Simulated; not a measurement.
# Piezoelectric tensor of RbCl at 0.7 GPa (stress–strain coefficients)

The calculation used DFT PBE, scalar-relativistic, plane waves, PAW. Plane waves to 420 eV; Γ-centred k mesh 6×6×6; fixed occupations. No spin polarisation.

The cell is fixed (symmetry leaves no force on the atoms) and stands under 0.7 GPa:
```
CELL_PARAMETERS angstrom
0.00000 3.63080 3.63080
3.63080 0.00000 3.63080
3.63080 3.63080 0.00000
ATOMIC_POSITIONS crystal
Rb 0.00000 0.00000 0.00000
Cl 0.25000 0.25000 0.25000
```

The cell is the ideal cubic zincblende prototype; this isn't the usual structure of the compound.

Question: Give the relaxed-ion proper piezoelectric stress tensor e_iJ (C/m², Voigt columns xx yy zz yz xz xy).

Answer:
```
x   0.000 0.000 0.000 0.210 0.000 0.000
y   0.000 0.000 0.000 0.000 0.210 0.000
z   0.000 0.000 0.000 0.000 0.000 0.210
```
Signs follow the orientation of the cell as given.

The PBE elastic-constant run behind this (2 atoms in its input) took 3.5 min of wall time on one thread (processor not recorded). The program was a development build.
